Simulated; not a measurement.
Computed with DFT PBE, scalar-relativistic, plane waves, PAW. Settings: cutoff 420 eV, Γ-centred meshes spaced at most about 0.3 Å⁻¹, and about 0.25 Å⁻¹ or finer for metals (2π included), Gaussian smearing. Collinear spin in cells that started with moments and kept them past the coarse steps, no spin elsewhere.

All energies are static (0 K, no zero-point motion). All come from trial cells, and lower structures may exist.

Problem. Which of these relaxed structures of ScAl4N is the lowest in energy?
A.

```xyz
6
Lattice="0.0000 4.0109 4.0109 4.0109 0.0000 4.0109 4.0109 4.0109 0.0000" Properties=species:S:1:pos:R:3 pbc="T T T"
Sc    6.0164    6.0164    6.0164
Al    1.0844    2.9265    2.9265
Al    2.9265    1.0844    2.9265
Al    2.9265    2.9265    1.0844
Al    1.0844    1.0844    1.0844
N     0.0000    0.0000    0.0000
```

B.

```xyz
6
Lattice="4.9341 0.0000 0.0000 0.0000 2.3650 5.1229 0.0000 -2.3650 5.1229" Properties=species:S:1:pos:R:3 pbc="T T T"
Sc    0.0000    0.0000    6.3419
Al    0.0000    0.0000    3.4691
Al    2.4670    0.0000    4.6909
Al    2.4670    1.1782    7.3148
Al    2.4670   -1.1782    7.3148
N     0.0000    0.0000    1.6124
```

C.

```xyz
6
Lattice="6.4637 0.0000 0.0000 -3.2319 5.5978 0.0000 0.0000 0.0000 2.8037" Properties=species:S:1:pos:R:3 pbc="T T T"
Sc    3.2319    1.8659    0.0000
Al    0.0000    3.7318    0.0000
Al    1.9150    4.8375    1.4019
Al   -1.9150    4.8375    1.4019
Al    0.0000    1.5206    1.4019
N     0.0000    0.0000    0.0000
```

D.

```xyz
6
Lattice="2.6810 1.5479 3.9675 -2.6810 1.5479 3.9675 0.0000 -3.0958 3.9675" Properties=species:S:1:pos:R:3 pbc="T T T"
Sc    0.0000    0.0000    0.0291
Al   -1.3205    0.7624    6.6317
Al    0.0000   -1.5248    6.6317
Al    1.3205    0.7624    6.6317
Al    0.0000    0.0000    9.0352
N     0.0000    0.0000    3.7725
```

Solution. D. It has space group R3m (No. 160); the next, C, with space group P-6m2 (No. 187), lies 62 meV/atom higher. Largest moments: D no spin, C no spin, A 0.1 μB, B no spin. Counting Al or Sc atoms around N (for each partner element, those within 1.25 times its shortest distance or 1.15 times the sum of covalent radii, where it is the nearest in units of that sum or under 1.3; a plus sign parts groups by distance over the sum of covalent radii), the lowest has N 3+3+1 and the next has N 6.

Another magnetic order may lie lower. Cells relaxed within their symmetry can be saddle points. Some types were kept out of the candidates beforehand, so the set may lack a known form.

Time and hardware: 4 of the runs behind this (PBE cell relaxation; inputs of 6 atoms) took 2.5 to 10 min of wall time each, on one thread of AMD EPYC (Zen 3). Launch command: `dft run input.yaml --threads 1 --pin off --max-ram 2560MiB --backend cpu --events-out ev --progress --plain --runs-dir out`. The hosts were shared with other jobs. The program was a development build.
